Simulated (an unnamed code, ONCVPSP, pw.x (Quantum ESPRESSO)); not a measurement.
## What a changed setting does to a pw.x run (fcc Ca)

Potential: optimised norm-conserving Vanderbilt (ONCV), ONCVPSP 4.0.1, PBE; core [Ne], reference 3s2 3p6 3d0.5 4s1.5; waves: 3s+4s: rc 2.20 bohr, ncon 5, nbas 10, qcut 5.1 1/bohr, 2 projectors; 3p: rc 2.00 bohr, ncon 5, nbas 9, qcut 6.8 1/bohr, 2 projectors, debl 2.5 Ha; 3d: rc 2.00 bohr, ncon 4, nbas 8, qcut 7.8 1/bohr, 2 projectors, debl 2.1 Ha; local part: polynomial inside 1.85 bohr (lpopt 5, dvloc0 3 Ha); core correction: none.

The reference run (k-mesh 10³, cutoffs 60/240 Ry, Fermi–Dirac 0.01 Ry, mixing_beta 0.4, conv_thr 1e-9, no spin) gives 0.00 GPa at 42.272 Å³/atom, where all-electron LAPW gives -0.01 GPa. This run, with its own iteration cap, changes k-mesh points per axis to 1, a wrong or extreme entry chosen on purpose.

```
&control
  calculation='scf', prefix='x', pseudo_dir='./', outdir='./tmp', tstress=.true., disk_io='none'
/
&system
  ibrav=0, nat=1, ntyp=1, ecutwfc=60, ecutrho=240, nbnd=12,
  occupations='smearing', smearing='fd', degauss=0.01
/
&electrons
  conv_thr=1e-09, mixing_beta=0.4, electron_maxstep=70
/
ATOMIC_SPECIES
Ca 1.0 Ca.UPF
CELL_PARAMETERS angstrom
  0.00000000 2.76486714 2.76486714
  2.76486714 0.00000000 2.76486714
  2.76486714 2.76486714 0.00000000
ATOMIC_POSITIONS crystal
Ca 0.0000 0.0000 0.0000
K_POINTS automatic
1 1 1 0 0 0
```

```bash
pw.x < Ca.scf.in > Ca.scf.out
```

Question: How does the run end?

Answer: It converges in 7 iterations; the free energy moves by -5.00 eV/atom and the pressure by -6.80 GPa. The result is not a property of the crystal.

```
Message from routine setup:
     using ibrav=0 with symmetry is DISCOURAGED, use correct ibrav instead
     lattice parameter (alat)  =       7.3890  a.u.
     unit-cell volume          =     285.2656 (a.u.)^3
     number of electrons       =        10.00
     number of Kohn-Sham states=           12
     kinetic-energy cutoff     =      60.0000  Ry
     charge density cutoff     =     240.0000  Ry
     scf convergence threshold =      1.0E-09
     Exchange-correlation= PBE
     number of k points=     1  Fermi-Dirac smearing, width (Ry)=  0.0100
     iteration #  1     ecut=    60.00 Ry     beta= 0.40
     total energy              =     -74.48982255 Ry
     estimated scf accuracy    <       0.02193731 Ry
     iteration #  2     ecut=    60.00 Ry     beta= 0.40
     total energy              =     -74.48775947 Ry
     estimated scf accuracy    <       0.00571723 Ry
     iteration #  3     ecut=    60.00 Ry     beta= 0.40
     total energy              =     -74.48819913 Ry
     estimated scf accuracy    <       0.00034780 Ry
     iteration #  4     ecut=    60.00 Ry     beta= 0.40
     total energy              =     -74.48821820 Ry
     estimated scf accuracy    <       0.00000317 Ry
     iteration #  5     ecut=    60.00 Ry     beta= 0.40
     total energy              =     -74.48821880 Ry
     estimated scf accuracy    <       0.00000032 Ry
     iteration #  6     ecut=    60.00 Ry     beta= 0.40
     total energy              =     -74.48821880 Ry
     estimated scf accuracy    <       0.00000006 Ry
     iteration #  7     ecut=    60.00 Ry     beta= 0.40
     the Fermi energy is     3.9110 ev
!    total energy              =     -74.48821881 Ry
     estimated scf accuracy    <          3.5E-10 Ry
     smearing contrib. (-TS)   =      -0.00000000 Ry
     The total energy is F=E-TS. E is the sum of the following terms:
     one-electron contribution =     -40.65236188 Ry
     hartree contribution      =      20.15996107 Ry
     xc contribution           =     -10.12021019 Ry
     ewald contribution        =     -43.87560781 Ry
     convergence has been achieved in   7 iterations
          total   stress  (Ry/bohr**3)                   (kbar)     P=      -67.98
     Message from routine punch:
     Nothing written, as per user request (disk_io='none')
```

The run took about 1.5 s on one core of a shared host (Intel(R) Xeon(R) Platinum 8488C, 96 threads, 744 GiB, load 47).

The version of Quantum ESPRESSO was 7.5.
